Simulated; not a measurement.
AcBr3: what a change of element does

Method: PBE, scalar-relativistic; spin polarisation where moments were expected; PAW, 600 eV, Gaussian smearing of 0.05 eV.

AcBr3 was relaxed to zero pressure in the ReO3-type structure, built from a prototype.

It takes space group Pm-3m (No. 221, cubic). Conventional cell: a = 6.071 Å, b = 6.071 Å, c = 6.071 Å, α = 90.00°, β = 90.00°, γ = 90.00°. Ac (site symmetry m-3m) is surrounded by 6 Br at 3.04 Å. Br (site symmetry 4/mmm) is surrounded by 2 Ac at 3.04 Å. Neighbours are those within 15 % of a site's shortest distance, so a longer bond may be listed from one end only.

Results for AcBr3: a (Å) 6.071, V (Å³/atom) 55.93, shortest unlike bond (Å) 3.04, gap (eV) 4.14, B0 (GPa) 23, E_f (eV/atom) -1.98.

Problem. All Br is replaced by I and the cell relaxed again in the same space group. What comes out?

Solution. AcI3: a (Å) 6.511, V (Å³/atom) 69.01, shortest unlike bond (Å) 3.26, gap (eV) 3.03, B0 (GPa) 18, E_f (eV/atom) -1.48.

The volume changes by +23.4 %, or +7.3 % in mean length, and the shortest unlike bond by 0.22 Å. The bulk modulus goes from 22.9 to 17.9 GPa, as V^−1.2: with like bonding the larger cell is the softer. The formation energy moves by 0.50 eV/atom, so AcBr3 is the more strongly bound against its own elements. That goes with its larger difference in electronegativity (Pauling: Br 2.96, I 2.66, Ac 1.10). For Br, I the 3 valence electrons of Ac just fill the anion's shell; these members are gapped.

Whether AcBr3 and AcI3 form in this structure isn't claimed. The heavy elements are treated without spin–orbit coupling. Gaps are (generalised) Kohn–Sham gaps. E_f is the formation energy from the elements run alike, at 0 K, without zero-point energy or dispersion between the molecules, chains or layers of the solid elements; it is good to about 0.01 eV/atom as a calculation.

All runs used the PAW datasets of the set soft_2.

Timing: 16 of the runs behind this (PBE single point; inputs of 4 atoms) took 14 to 96 s of wall time each (median 18 s), on 2 threads (processor not recorded). The program was a development build.
